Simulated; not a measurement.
## Notes on TlBS$_{3}$

```yaml
crystal:
  lattice:
    - [-2.72106, 0.00000, 6.14622]
    - [5.89479, 0.00000, 0.00000]
    - [1.58687, 5.78801, 3.07311]
  atoms:
    - { symbol: S, position: [0.07831, 0.09689, 0.86722] }
    - { symbol: S, position: [0.94553, 0.46411, 0.13278] }
    - { symbol: B, position: [0.72410, 0.80510, 0.04780] }
    - { symbol: B, position: [0.77190, 0.35290, 0.95220] }
    - { symbol: S, position: [0.51661, 0.96001, 0.10538] }
    - { symbol: S, position: [0.62199, 0.56539, 0.89462] }
    - { symbol: S, position: [0.69343, 0.57983, 0.33474] }
    - { symbol: S, position: [0.02817, 0.41457, 0.66526] }
    - { symbol: Tl, position: [0.11348, 0.08550, 0.35108] }
    - { symbol: Tl, position: [0.46456, 0.93658, 0.64892] }
```

The numbers come from plane-wave PAW DFT: PBEsol, no spin polarisation, 420 eV, 5×5×5 Γ-centred k points, fermi-dirac occupations (width 0.1 eV). Nothing was relaxed.

Q: What is the formation energy?

A: -0.34 eV an atom against the elements' usual phases (free molecules for gases, crystals otherwise, with no correction for O₂ or N₂), so it is bound against them; other compounds may still compete. Relaxing would lower it.

Q: What does the stress say?

A: The pressure is -4.6 GPa (compression positive), so with the atoms held at these fractions the cell would first shrink; the forces are large, so a full relaxation may end otherwise. The principal stresses -6.9, -4.1, -2.8 GPa differ, so its shape would change too.

Q: Which atom feels the largest force, and which way?

A: The largest is on S7 (and as large on other atoms): 1.68 eV/Å, components (-0.79, -1.43, 0.38). It makes 63° with the line to a nearest neighbour, B3 at 1.97 Å.

Q: Which element gives electrons and which takes them?

A: Bader charges in e: Tl +0.61, B +1.25, S -0.89 to -0.46. In the mean B gives up most and S takes most.

Q: What is the band gap?

A: The gap is 1.00 eV, indirect (the least direct gap found is 1.44 eV). A semilocal functional usually gives too small a gap.

Q: What is the character of the valence top and the conduction bottom?

A: Within 0.7 eV of the edges, the states project mainly on S p (86 %) below the gap and on S p (73 %) above it.

Origin: a known structure type with other elements, at an estimated volume, so it need not be a known compound. Caveats: no spin-orbit coupling, which can shift this gap by tenths of an eV; atoms or cell far from equilibrium.

The run behind this (10 atoms in its input) took 1.9 min (wall time) on one thread (processor not recorded). The program was a development build.
